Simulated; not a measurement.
## P started on a Se site in wurtzite CdSe, 96 atoms, charge +1

Computed with an electronic-structure code, DFT, PBEsol, PAW, plane waves.

Command:

```sh
dft run in.yaml --threads 8 --pin off --max-ram 118750MiB --runs-dir r --events-out ev --progress --plain --backend cuda --devices 0,
```

The input less its lattice and atoms (starting moments on atoms near the defect: 2 μB in all):

```yaml
crystal:
  symmetry: { detect: false }
kpoints:
  mp_grid: { grid: [1, 1, 1], shift: [0.25, 0.25, 0.25] }
hamiltonian:
  xc: pbesol
total_charge: 1
magnetization:
  spin_polarized: true
scf:
  occupations: { method: fermi_dirac, width: 0.01 }
relax:
  f_tol: 0.03
  max_steps: 80
  escape_saddle: false
  adjacent_minimum: "off"
output:
  forces: true
  eigenvalues: true
  populations: true
  charged_corrections: { epsilon: 9.5 }
```

Start:

```
Cd Se P
1.0
    12.90667    0.00000    0.00000
     0.00000   14.90334    0.00000
     0.00000    0.00000   14.04153
Cd Se P
48 47 1
Direct
  0.99815 0.16564 0.00169
  0.99917 0.16570 0.50031
  0.33252 0.16669 0.00031
  0.33338 0.16781 0.49922
  0.16811 0.41585 0.99928
  0.16521 0.41815 0.49954
  0.99980 0.66531 0.99900
  0.99977 0.66722 0.50062
  0.66625 0.16816 0.00017
  0.66777 0.16411 0.50033
  0.50047 0.41539 0.00037
  0.49637 0.41872 0.50385
  0.33375 0.66593 0.99702
  0.33324 0.66656 0.49975
  0.16746 0.91669 0.00161
  0.16532 0.91767 0.50345
  0.83158 0.41624 0.99964
  0.83332 0.41622 0.50130
  0.66508 0.66872 0.99862
  0.66554 0.66544 0.49961
  0.49718 0.91786 0.00120
  0.49818 0.91659 0.49913
  0.83393 0.91508 0.00128
  0.83422 0.91580 0.49822
  0.16950 0.08348 0.24775
  0.16669 0.08257 0.74972
  0.00160 0.33595 0.25078
  0.99829 0.33432 0.75152
  0.49884 0.08296 0.25096
  0.49818 0.08387 0.75164
  0.33306 0.33515 0.25047
  0.33109 0.33089 0.74768
  0.16618 0.58172 0.25246
  0.16213 0.58401 0.74891
  0.00120 0.83104 0.24655
  0.00183 0.83303 0.74729
  0.83163 0.08413 0.25073
  0.83223 0.07916 0.74940
  0.66852 0.33184 0.24859
  0.66273 0.33308 0.75062
  0.50102 0.58488 0.24809
  0.50109 0.58321 0.74832
  0.33432 0.83221 0.25060
  0.33563 0.83366 0.74954
  0.83197 0.58177 0.24922
  0.83616 0.58199 0.75120
  0.66656 0.83504 0.24751
  0.66497 0.83564 0.75038
  0.00189 0.16740 0.18920
  0.99908 0.16690 0.68679
  0.33761 0.16553 0.18819
  0.33462 0.16623 0.68726
  0.16611 0.41491 0.18786
  0.16503 0.41559 0.68602
  0.00192 0.66489 0.18891
  0.99981 0.66820 0.68742
  0.66437 0.16935 0.18736
  0.66711 0.16679 0.68895
  0.50131 0.41666 0.18793
  0.50144 0.41512 0.68952
  0.33289 0.66558 0.18790
  0.33407 0.66444 0.68741
  0.16649 0.91564 0.18685
  0.16986 0.91582 0.68820
  0.83305 0.41643 0.18513
  0.83578 0.41717 0.68795
  0.66477 0.66683 0.18722
  0.66595 0.66693 0.68654
  0.49919 0.91697 0.18962
  0.49915 0.91581 0.69205
  0.83569 0.91757 0.18875
  0.83227 0.91721 0.68897
  0.16351 0.08356 0.43479
  0.16691 0.08422 0.93470
  0.00046 0.33399 0.43663
  0.99807 0.33294 0.93926
  0.50087 0.08307 0.43621
  0.50081 0.08446 0.93874
  0.33311 0.33413 0.43905
  0.33206 0.33498 0.93894
  0.16360 0.58286 0.43635
  0.16592 0.58378 0.93740
  0.00081 0.83402 0.43933
  0.99908 0.83368 0.94023
  0.83235 0.08261 0.44001
  0.83345 0.08485 0.93973
  0.66543 0.33276 0.44012
  0.66797 0.33379 0.93776
  0.49994 0.58240 0.93868
  0.33345 0.83358 0.44000
  0.33157 0.83252 0.93869
  0.83211 0.58486 0.43502
  0.83355 0.58400 0.93900
  0.66943 0.83313 0.44015
  0.66465 0.83400 0.93664
  0.49845 0.58101 0.43859
```

Steps:

```tsv
step	energy less the first (eV)	largest force component (eV/Å)
start	0.000	0.678
1	-0.450	0.252
2	-0.551	0.085
3	-0.554	0.069
4	-0.557	0.021
```

End:

```
Cd Se P
1.0
    12.90667    0.00000    0.00000
     0.00000   14.90334    0.00000
     0.00000    0.00000   14.04153
Cd Se P
48 47 1
Direct
  0.99968 0.16663 0.00020
  0.00003 0.16621 0.50028
  0.33307 0.16648 0.00014
  0.33253 0.16571 0.50067
  0.16610 0.41664 0.00053
  0.16479 0.41653 0.49909
  0.99938 0.66652 0.00016
  0.99840 0.66701 0.50021
  0.66599 0.16714 0.00032
  0.66460 0.16867 0.50014
  0.49903 0.41689 0.00004
  0.49315 0.42609 0.49836
  0.33352 0.66600 0.99949
  0.33967 0.65934 0.49943
  0.16707 0.91590 0.00018
  0.16839 0.91427 0.50032
  0.83241 0.41690 0.00078
  0.83039 0.41749 0.49878
  0.66626 0.66665 0.99972
  0.65559 0.66323 0.49659
  0.50027 0.91621 0.00042
  0.50082 0.91511 0.49874
  0.83311 0.91675 0.00009
  0.83344 0.91779 0.50024
  0.16735 0.08296 0.24987
  0.16735 0.08307 0.75053
  0.99962 0.33354 0.24993
  0.99926 0.33333 0.75047
  0.50028 0.08297 0.24994
  0.50053 0.08339 0.75026
  0.33406 0.33380 0.25045
  0.33302 0.33398 0.75019
  0.16720 0.58384 0.25029
  0.16742 0.58269 0.75004
  0.00049 0.83331 0.24950
  0.00105 0.83338 0.75013
  0.83322 0.08369 0.25005
  0.83366 0.08367 0.75033
  0.66485 0.33454 0.25093
  0.66631 0.33423 0.74990
  0.49898 0.58327 0.26083
  0.50192 0.58330 0.74920
  0.33478 0.83164 0.25030
  0.33561 0.83290 0.74966
  0.83163 0.58423 0.25065
  0.83328 0.58348 0.74956
  0.66781 0.83138 0.25025
  0.66768 0.83286 0.74960
  0.00046 0.16644 0.18826
  0.00060 0.16644 0.68805
  0.33374 0.16681 0.18810
  0.33363 0.16676 0.68830
  0.16660 0.41676 0.18852
  0.16577 0.41626 0.68726
  0.99972 0.66639 0.18815
  0.00072 0.66673 0.68780
  0.66650 0.16759 0.18838
  0.66681 0.16718 0.68784
  0.49934 0.41834 0.18722
  0.49921 0.41631 0.68706
  0.33460 0.66550 0.18693
  0.33364 0.66619 0.68750
  0.16819 0.91591 0.18821
  0.16818 0.91619 0.68784
  0.83252 0.41691 0.18870
  0.83310 0.41674 0.68706
  0.66464 0.66548 0.18675
  0.66770 0.66716 0.68606
  0.50103 0.91613 0.18835
  0.50122 0.91698 0.68690
  0.83362 0.91689 0.18799
  0.83436 0.91709 0.68786
  0.16650 0.08149 0.43803
  0.16637 0.08284 0.93833
  0.99763 0.33305 0.43790
  0.99913 0.33340 0.93832
  0.49952 0.08283 0.43789
  0.49981 0.08308 0.93813
  0.33183 0.33237 0.43841
  0.33246 0.33316 0.93801
  0.16639 0.58377 0.43820
  0.16623 0.58320 0.93787
  0.00036 0.83375 0.43756
  0.00001 0.83332 0.93796
  0.83197 0.08499 0.43802
  0.83275 0.08366 0.93814
  0.66120 0.33634 0.43883
  0.66599 0.33366 0.93775
  0.50011 0.58319 0.93680
  0.33505 0.82897 0.43834
  0.33382 0.83297 0.93753
  0.83120 0.58471 0.43845
  0.83315 0.58318 0.93741
  0.66871 0.83268 0.43813
  0.66688 0.83344 0.93735
  0.50015 0.58337 0.43714
```

The run converged.

Time: 41 s of wall time on one NVIDIA GB300 with 8 processor threads, on a host shared with other runs; peak host memory 3.2 GiB.

Q: How much energy did the relaxation gain, and which atom moved most?

A: 0.56 eV in 4 steps, from a start with small random displacements; atom 41 (Cd) moved 0.18 Å, the median atom 0.03 Å (drift of the whole cell removed).

The moment started at 2 μB and ended at 0.0 μB; no other spin state is shown. The program warned that the state may not be the lowest. The one k point has no symmetry partners, which can distort the end along one axis.
